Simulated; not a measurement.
## Is this RuPt4 stable against decomposition?

Computed with DFT PBE, scalar-relativistic, plane waves, PAW. Settings: cutoff 420 eV, Γ-centred meshes spaced at most about 0.3 Å⁻¹, and about 0.25 Å⁻¹ or finer for metals (2π included), Gaussian smearing. No spin polarisation.

Formation energies are uncorrected and refer to the elements' standard structures at the same level.

Temperature and zero-point effects are left out. Spin–orbit coupling, which can matter for Pt, is left out.

The only competitors are the elements: no database compound of this system was among the rivals.

The candidate was reached from: OsCl4 type (Cmmm).

```cif
data_structure
_symmetry_space_group_name_H-M 'P 1'
_symmetry_Int_Tables_number 1
_cell_length_a 5.7386
_cell_length_b 5.7386
_cell_length_c 2.6805
_cell_angle_alpha 90.000
_cell_angle_beta 90.000
_cell_angle_gamma 93.252
_cell_volume 88.13
loop_
_atom_site_label
_atom_site_type_symbol
_atom_site_fract_x
_atom_site_fract_y
_atom_site_fract_z
_atom_site_occupancy
Ru1 Ru 0.00000 0.00000 0.00000 1
Pt1 Pt 0.31632 0.31632 0.00000 1
Pt2 Pt 0.26854 0.73146 0.50000 1
Pt3 Pt 0.73146 0.26854 0.50000 1
Pt4 Pt 0.68368 0.68368 0.00000 1
```

Problem. Is it stable, and against what?

Solution. Not stable. Its formation energy is 0.455 eV/atom. The lowest competing mixture at this composition is this:

```json
{"phase": "Ru", "space group": "-", "source": "element", "share of atoms": "0.2000", "ΔE_f (eV/atom)": "0.000"}
{"phase": "Pt", "space group": "-", "source": "element", "share of atoms": "0.8000", "ΔE_f (eV/atom)": "0.000"}
```

The mixture lies at 0.000 eV/atom, and the candidate lies 0.46 eV/atom above it (0.45 eV/atom from unrounded values). The candidate matches no cell in the subsets of the Crystallography Open Database and the Materials Project at hand. The margin is far too high for a likely synthesis.
